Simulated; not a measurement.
All numbers below come from DFT PBE, scalar-relativistic, plane waves, PAW. All cells share a 420 eV cutoff and Γ-centred k meshes spaced at most about 0.3 Å⁻¹ (about 0.25 or finer for metals, 2π included). No spin polarisation.

All energies are static (0 K, no zero-point motion).

Question: Which of these relaxed structures of Ga2SeS3 is the lowest in energy?
A. Space group P3m1 (No. 156), trigonal, a = 3.530 Å, c = 14.379 Å. Ga on its first site is surrounded by 4 S at 2.23–2.31 Å; Ga on its second site is surrounded by 3 S at 2.36 Å and 3 S at 2.57 Å; Se has 6 Se at 3.53 Å (long against covalent radii, as for large ions); S on its first site has 3 Ga at 2.31 Å; 2 more sites not described.
B. Space group P4/mmm (No. 123), tetragonal, a = 3.262 Å, c = 9.881 Å. Ga is surrounded by 8 S at 2.74–2.84 Å, 5 Ga at 3.26–3.32 Å and 1 Se at 3.28 Å; around Se lie 8 S at 2.92 Å, 4 Se at 3.26 Å and 2 Ga at 3.28 Å; S on a site of symmetry 4mm is surrounded by 4 Ga at 2.74 Å, 4 Se at 2.92 Å, 5 S at 3.14–3.26 Å and 1 S at 3.59 Å; S on a site of symmetry 4/mmm has 8 Ga at 2.84 Å and 6 S at 3.14–3.26 Å.
C. Space group R-3m (No. 166), trigonal, a = 6.964 Å, c = 9.115 Å. Around Ga lie 3 S at 2.61 Å, 1 Ga at 2.76 Å and 1 Se at 3.18 Å; Se is surrounded by 6 S at 2.52 Å and 2 Ga at 3.18 Å; around S lie 2 Se at 2.52 Å and 2 Ga at 2.61 Å.

Answer: A. The next of these, C, lies 250 meV/atom higher. Counting S atoms around Ga and Se (those within 1.25 times the shortest such distance or 1.15 times the sum of covalent radii, 1.27 where that leaves under three; the shortest distance is added where it exceeds 1.18 times the sum of covalent radii; a slash parts the counts of unlike sites): A has Ga 4/6, Se 6 from 4.4 Å; C has Ga 3, Se 6; B has Ga 8 from 2.7 Å, Se 8 from 2.9 Å. All come from invented guesses. The lowest form computed isn't among them: it has space group P1 (No. 1), 27.8 Å³/atom and lies 181 meV/atom below the best shown.

Weakly bound directions are ill-defined at this level, which has no dispersion term (P3m1), and this can change margins and order among such cells. Cells relaxed within their symmetry can be saddle points. Some structure types and database cells were kept out of the candidates from the start, so a known form may be missing.
